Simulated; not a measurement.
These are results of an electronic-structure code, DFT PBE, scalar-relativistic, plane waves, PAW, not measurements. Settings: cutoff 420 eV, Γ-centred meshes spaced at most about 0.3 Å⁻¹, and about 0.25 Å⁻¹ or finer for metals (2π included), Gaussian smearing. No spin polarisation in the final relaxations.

Temperature and zero-point effects are left out.

Compare these two cells of Ga3BSb4, each relaxed at this level.

1.

```cif
data_structure
_symmetry_space_group_name_H-M 'P3m1'
_symmetry_Int_Tables_number 156
_cell_length_a 4.2116
_cell_length_b 4.2116
_cell_length_c 14.0133
_cell_angle_alpha 90.000
_cell_angle_beta 90.000
_cell_angle_gamma 120.000
_cell_volume 215.26
loop_
_atom_site_label
_atom_site_type_symbol
_atom_site_symmetry_multiplicity
_atom_site_Wyckoff_symbol
_atom_site_fract_x
_atom_site_fract_y
_atom_site_fract_z
_atom_site_occupancy
Ga1 Ga 1 a 0.00000 0.00000 0.25076 1
Ga2 Ga 1 c 0.66667 0.33333 0.98957 1
Ga3 Ga 1 c 0.66667 0.33333 0.51225 1
B1 B 1 a 0.00000 0.00000 0.75288 1
Sb1 Sb 1 a 0.00000 0.00000 0.44168 1
Sb2 Sb 1 a 0.00000 0.00000 0.91839 1
Sb3 Sb 1 c 0.66667 0.33333 0.18015 1
Sb4 Sb 1 c 0.66667 0.33333 0.70411 1
```

2.

```cif
data_structure
_symmetry_space_group_name_H-M 'P-4m2'
_symmetry_Int_Tables_number 115
_cell_length_a 4.2017
_cell_length_b 4.2017
_cell_length_c 12.1257
_cell_angle_alpha 90.000
_cell_angle_beta 90.000
_cell_angle_gamma 90.000
_cell_volume 214.07
loop_
_atom_site_label
_atom_site_type_symbol
_atom_site_symmetry_multiplicity
_atom_site_Wyckoff_symbol
_atom_site_fract_x
_atom_site_fract_y
_atom_site_fract_z
_atom_site_occupancy
Ga1 Ga 2 e 0.00000 0.00000 0.73491 1
Ga2 Ga 1 b 0.50000 0.50000 0.00000 1
B1 B 1 c 0.50000 0.50000 0.50000 1
Sb1 Sb 2 g 0.50000 0.00000 0.86718 1
Sb2 Sb 2 g 0.50000 0.00000 0.39848 1
```

**Question.** Which is lower in energy, and by how much?

**Answer.** Cell 2 is lower, by 29 meV/atom. Cell 1 has Ga and B ordered on wurtzite sites, space group P3m1 (No. 156), 26.9 Å³/atom and no gap on its mesh; cell 2 has Ga and B ordered on zinc blende sites, space group P-4m2 (No. 115), 26.8 Å³/atom and no gap. Counting Sb atoms around B and Ga (those within 1.25 times the shortest such distance or 1.15 times the sum of covalent radii), cell 1 and cell 2 both have Ga 4, B 4. Even the lower one lies +0.08 eV/atom against the reference forms of the elements (uncorrected), so neither is stable at this level. Both come from invented guesses.

Spin–orbit coupling, which can matter for Sb, is left out. The zero gap of P3m1, P-4m2 may come from the functional, which often closes small gaps, or the cell may be a true semimetal. Cells relaxed within their symmetry can be saddle points.

Of two of the runs behind this (PBE cell relaxation; inputs of 8 atoms), the shorter needed 13 min of wall time and the longer 14 min, on one thread of Intel Xeon at 2.5 GHz (Skylake/Cascade Lake). Launch command: `dft run input.yaml --threads 1 --pin off --max-ram 2560MiB --backend cpu --events-out ev --progress --plain --runs-dir out`. The hosts were shared with other jobs. The program was a development build.
